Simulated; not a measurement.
# Two states of CoCl2

```yaml
crystal:
  lattice:
    - [5.67423, 0.00000, 0.00000]
    - [0.00000, 5.67423, 0.00000]
    - [0.00000, 0.00000, 3.72996]
  atoms:
    - { symbol: Co, position: [0.00000, 0.00000, 0.00000] }
    - { symbol: Co, position: [0.50000, 0.50000, 0.50000] }
    - { symbol: Cl, position: [0.30400, 0.30400, 0.00000] }
    - { symbol: Cl, position: [0.69600, 0.69600, 0.00000] }
    - { symbol: Cl, position: [0.80400, 0.19600, 0.50000] }
    - { symbol: Cl, position: [0.19600, 0.80400, 0.50000] }
```

Level: PBE, with U_eff = 2.25 eV on Co d (all-electron-ortho-atomic projectors); 420 eV; 4×4×6 Γ-centred mesh; fermi-dirac occupations (width 0.0203 eV); the program, fixed geometry.

State A: Co1 up, Co2 up (collinear spin). State B: Co1 up, Co2 down (collinear spin).

Problem. Compare the two self-consistent states.

Solution. State B is lower by 17.7 meV an atom at zero smearing.

| state | free energy (meV/atom) | largest moment in a small sphere (μB) | net moment (μB/cell) | gap on mesh (eV) | pressure (GPa) | largest force (eV/Å) |
| --- | --- | --- | --- | --- | --- | --- |
| A | 17.7 | 2.60 | 6.00 | 1.38 | 1.9 | 0.00 |
| B | 0.0 | 2.54 | 0.00 | 1.72 | 1.4 | 0.01 |

Origin: a known structure type with other elements, at an estimated volume, so it need not be a known compound. Caveats: gaps of Fe, Co and Ni magnets come out low on these datasets.

Timing: of two timed runs behind this (inputs of 6 atoms), the shorter took 42 s of wall time and the longer 51 s, on one thread (processor not recorded). The program was a development build.
